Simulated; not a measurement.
TiSe (NiAs-type structure)

Level of theory: DFT, PBE, scalar-relativistic, collinear spin; plane waves to 420 eV with PAW datasets, Γ-centred 12×12×6 mesh, 0.05 eV Gaussian smearing. The datasets are the program's generated set soft_2.

```
Ti Se
1.0
     3.41589    0.00000    0.00000
    -1.70795    2.95825    0.00000
     0.00000    0.00000    6.82258
Ti Se
2 2
Direct
  0.00000 0.00000 0.00000
  0.00000 0.00000 0.50000
  0.33333 0.66667 0.25000
  0.66667 0.33333 0.75000
```

The Crystallography Open Database holds a cell of this formula and space group, from which this one stands far in volume, proportions or bonds. The database's entry of this formula in the relaxed cell's space group, P6_3/mmc, has axes of 3.559 × 3.559 × 6.220 Å and 17.06 Å³/atom (1963), the relaxed one 3.416 × 3.416 × 6.823 Å and 17.24.

Magnetic state: non-magnetic, site spin moments none.

The run above is the reference. The same cell was run again with other input settings; several of them aren't fit for production, so the rows show the settings' effect and aren't properties of the material.

```tsv
keys changed	outcome	ΔE (meV/atom)	P (GPa)	gap on the mesh (eV)	cell moment (μB)	largest force component (eV/Å)	SCF iterations	rough core-seconds	new warnings
none (reference)	converged	0.0	0.0	metal	0.00	0.000	–	–	–
hamiltonian.xc: "pbe" → "revpbe"	converged	–	2.1	metal	0.00	0.000	12	27	–
basis.ecutwfc: 420 → "51.4 Ry"	converged	-1.2	0.0	metal	0.00	0.000	12	60	–
scf.algorithm: "density_mixing"; hamiltonian.pseudopotentials: {"kind": "nc", "accuracy": "standard"}; scf.eigensolver.kind: "davidson"	converged	–	-14.5	metal	0.00	0.000	15	30	cutoff below recommended
scf.occupations.width: 0.05 → null; scf.occupations.method: "gaussian" → "tetrahedron_uncorrected"	converged	2.3	0.0	metal	0.00	0.000	18	30	band table not solved further
scf.mixing.algorithm: "msr1"; scf.mixing.beta: 0.2; scf.mixing.ndim: 4	converged	0.0	0.0	metal	0.00	0.000	13	24	–
scf.lower_state_search: "light"; basis.xc_grid: 3	converged	0.0	0.0	metal	0.00	0.000	12	27	–
```

These changes also left energy (to 0.1 meV/atom), pressure, gap, moment and forces as in the reference: basis.ecutrho_ratio: 4 → 12 | scf.n_extra_bands: 32; scf.occupations.method: "gaussian" → "cold".

ΔE is the energy with the smearing extrapolated to zero. It is left out where the change alters the Hamiltonian or the spin treatment. The varied runs start from atomic densities (corrected by the program's trained start where that serves), with the default search for lower states unless a row changes it.

(1) What happens with these changes: kpoints.mp_grid.grid: [12, 12, 6] → [6, 6, 3]?

Answer:

(1) outcome converged, ΔE (meV/atom) -4.3, P (GPa) 0.0, gap on the mesh (eV) metal, cell moment (μB) 0.00, largest force component (eV/Å) 0.000, SCF iterations 13, rough core-seconds 5.

Other pseudopotential files need their own cutoff; where it is too low, pressure and moments show the cutoff and not the files.

Hardware for the timed runs behind this: 2 threads of Arm Neoverse V2. The hosts were shared with other jobs. The program was a development build.
